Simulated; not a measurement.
All numbers below come from DFT PBE, scalar-relativistic, plane waves, PAW. All cells share a 420 eV cutoff and Γ-centred k meshes spaced at most about 0.3 Å⁻¹ (about 0.25 or finer for metals, 2π included). No spin polarisation.

Temperature and zero-point effects are left out.

Task: Which of these relaxed structures of Ta₂PbO₃ is the lowest in energy?
A.

```
CELL_PARAMETERS angstrom
3.64911 0.00000 0.00000
-1.82456 3.16022 0.00000
0.00000 0.00000 7.66945
ATOMIC_POSITIONS crystal
Ta 0.66667 0.33333 0.61659
Ta 0.33333 0.66667 0.38341
Pb 0.00000 0.00000 0.00000
O 0.66667 0.33333 0.33446
O 0.33333 0.66667 0.66554
O 0.00000 0.00000 0.50000
```

B.

```
CELL_PARAMETERS angstrom
2.60564 -4.67332 0.00000
2.60564 4.67332 0.00000
-1.82654 0.00000 7.24388
ATOMIC_POSITIONS crystal
Ta 0.00000 0.00000 0.50000
Ta 0.35644 0.64357 0.50000
Ta 0.64357 0.35644 0.50000
Ta 0.50000 0.50000 0.00000
Pb 0.83274 0.16726 0.00000
Pb 0.16726 0.83274 0.00000
O 0.28423 0.93465 0.35493
O 0.06535 0.71577 0.64507
O 0.71577 0.06535 0.64507
O 0.93465 0.28423 0.35493
O 0.59953 0.59953 0.29037
O 0.40047 0.40047 0.70963
```

Result: B. The other, A, lies 40 meV/atom higher. Forms: B C2/m; A P-3m1. Counting O atoms around Pb and Ta (those within 1.25 times the shortest such distance or 1.15 times the sum of covalent radii; a plus sign parts nearer from farther groups; the shortest distance is added where it is long for a bond; a slash parts the counts of unlike sites): B has Ta 2/6, Pb 2 from 2.6 Å; A has Ta 7, Pb 6+2 from 3.3 Å. Both come from invented guesses. The lowest form computed isn't among them: it has space group Pm (No. 6), 14.7 Å³/atom and lies 80 meV/atom below the best shown.

Spin–orbit coupling, which can matter for Pb and Ta, is left out. Cells relaxed within their symmetry can be saddle points. Some candidate types were left out of the draw beforehand, so a known form may be missing.
